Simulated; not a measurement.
# Two states of TlNiF$_{3}$

```xyz
10
Lattice="0.0000 4.0305 4.0305 4.0305 0.0000 4.0305 4.0305 4.0305 0.0000" Properties=species:S:1:pos:R:3 pbc="T T T"
Ni    0.0000    0.0000    0.0000
Ni    4.0305    4.0305    4.0305
F     2.0153    4.0305    4.0305
F     6.0458    4.0305    4.0305
F     4.0305    2.0153    4.0305
F     4.0305    6.0458    4.0305
F     4.0305    4.0305    2.0153
F     4.0305    4.0305    6.0458
Tl    2.0153    2.0153    2.0153
Tl    6.0458    6.0458    6.0458
```

The numbers come from plane-wave PAW DFT: PBE, with U_eff = 5.81 eV on Ni d (all-electron-ortho-atomic projectors), 420 eV, 5×5×5 Γ-centred k points, fermi-dirac occupations (width 0.048 eV). Nothing was relaxed.

State A: Ni1 down, Ni2 up (collinear spin). State B: Ni1 up, Ni2 up (collinear spin).

**Question.** Which state is lower, and how do they differ?

**Answer.** State A is lower by 12.3 meV an atom at zero smearing.

| state | free energy (meV/atom) | largest moment in a small sphere (μB) | net moment (μB/cell) | gap on mesh (eV) | pressure (GPa) | largest force (eV/Å) |
| --- | --- | --- | --- | --- | --- | --- |
| A | 0.0 | 1.74 | 0.00 | 3.43 | 9.5 | 0.00 |
| B | 12.3 | 1.77 | 4.00 | 3.20 | 10.0 | 0.00 |

Origin: a known structure type with other elements, at an estimated volume, so it need not be a known compound. Caveats: no spin-orbit coupling, which can shift this gap by tenths of an eV; the mesh misses a band edge that the path finds; gaps of Fe, Co and Ni magnets come out low on these datasets; an odd or shifted mesh can miss the band edges, so this level's true gap may be smaller; atoms or cell far from equilibrium.

Cost: of two timed runs behind this (inputs of 10 atoms), the shorter took 42 s of wall time and the longer 3 min, on 2 threads (processor not recorded). The program was a development build.
